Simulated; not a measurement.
# CdF2: the cell at several levels of theory

One table from this session's results is given with a row withheld; the runs are named, their logs left out.

The runs shown are made with an electronic-structure code. PAW datasets, plane waves, zero pressure. The calculation is spin-unpolarised, and the structure need not be a phase that has been made.

## The system as given

In-plane lattice: a = 2.741 Å, b = 2.741 Å, γ = 120.0°; thickness between the outer nuclei 2.23 Å. Around Cd lie 6 F at 1.94 Å; around F lie 3 Cd at 1.94 Å.

As a file:

```xyz
3
Lattice="2.7408 0.0000 0.0000 -1.3704 2.3736 0.0000 0.0000 0.0000 18.0000" Properties=species:S:1:pos:R:3 pbc="T T F"
Cd    0.0000    0.0000    9.0000
F     0.0000    1.5824   10.1137
F     1.3704    0.7912    7.8863
```
Periodic in the plane only; c spans the vacuum.

The first run:

input.yaml reads:

```yaml
crystal:
  lattice:
    - [2.74084566, 0.0, 0.0]
    - [-1.37042283, 2.3736419694, 0.0]
    - [0.0, 0.0, 18.0]
  atoms:
    - { symbol: Cd, position: [0.0, 0.0, 0.5] }
    - { symbol: F, position: [0.3333333333, 0.6666666667, 0.5618727678] }
    - { symbol: F, position: [0.6666666667, 0.3333333333, 0.4381272322] }
  periodic: [true, true, false]
kpoints:
  mp_grid: { grid: [12, 12, 1] }
hamiltonian:
  xc: pbe
scf:
  occupations: { method: fermi_dirac, width: 0.02 }
relax:
  f_tol: 0.005
  cell: {}
output:
  write_density: true
  write_potential: true
  elf: true
  volumetric_format: npy
```

Steps of the session up to this table: Relaxing with PBE; Relaxing with r2SCAN; PBEsol: cell and atoms; Relaxation with LDA; Relaxing with HSE06.

One table of the session follows, with a row left open; its other results are not shown here.

```
 level  a (Å)  area (Å²/atom)
   PBE  3.553           3.643
r2SCAN      ?               ?
PBEsol  3.491           3.517
   LDA  3.441           3.417
 HSE06  3.526           3.588
```

Q: Estimate the row for r2SCAN from the others.

As computed: a (Å): 3.504; area (Å²/atom): 3.545. In the column «a (Å)» it lies between PBEsol (3.491) and HSE06 (3.526).

The first relaxation changed the area by +68.0 % from the start. The area runs from LDA (least) to PBE (most), a spread of 6.6 %, or 3.3 % in length if all axes shared it alike. The meshes differ: PBE 12×12×1, r2SCAN 12×12×1, PBEsol 12×12×1, LDA 12×12×1, HSE06 6×6×1.

Caveats from the session: Warnings in the runs' records: band table not solved further, xc potential rough in thin density, slab cell height set.

Wall-clock times with 3 atoms in the input: r2SCAN relaxation, 11 s; LDA relaxation, 15 s; PBEsol relaxation, 18 s; PBE relaxation, 23 s; HSE06 relaxation, 56 s. They ran on one NVIDIA H100 GPU, with 2 threads of AMD EPYC 7R13 (Zen 3). Each time covers all that its run computed. The hosts were shared, and the program was a development build.
